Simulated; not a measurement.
## Energy, volume and coordination in Zr4H

The calculation used an electronic-structure code, DFT PBE, scalar-relativistic, plane waves, PAW. All cells share a 420 eV cutoff and Γ-centred k meshes spaced at most about 0.3 Å⁻¹ (about 0.25 or finer for metals, 2π included). No spin polarisation.

These are static total energies at zero pressure. Rows are sorted by volume; energies count from the lowest form computed. Coordination counts Zr atoms around H (those within 1.25 times the shortest such distance or 1.15 times the sum of covalent radii, 1.27 where that leaves under three; a plus sign parts nearer from farther groups; a slash parts the counts of unlike sites). The table shows 5 of 7 forms computed.

```csv
row,form,source,atoms,coordination,V (Å³/atom),gap on mesh (eV),ΔE (meV/atom)
1,Pm-3m,invented,5,H 6,18.8,0,0
2,Amm2,invented,10,H 4/4+2,19.1,0,0
3,P4/m,invented,5,H 8,19.8,0,?
4,Im-3m,invented,5,H 8,19.8,0,712
5,I-43m,invented,5,H 4,20.6,0,412
```

The cell of row 3:

```xyz
5
Lattice="5.7569 0.0000 0.0000 0.0000 5.7569 0.0000 0.0000 0.0000 2.9819" Properties=species:S:1:pos:R:3 pbc="T T T"
Zr    3.9317    4.7241    0.0000
Zr    1.8252    1.0328    0.0000
Zr    1.0328    3.9317    0.0000
Zr    4.7241    1.8252    0.0000
H     0.0000    0.0000    1.4910
```

Task: How far above the lowest form does the open row lie?

Result: 0.53 eV/atom, which puts it above row 5 and below row 4. Counting Zr atoms around H, row 3 has H 8 and the lowest form (row 2) has H 4/4+2.

An observed structure of this formula, if there is one, may be missing.

With hydrogen, zero-point motion can shift such differences by 10 meV/atom or more. Cells relaxed within their symmetry can be saddle points. Some structure types and database cells were kept out of the candidates from the start, so a known form may be missing.
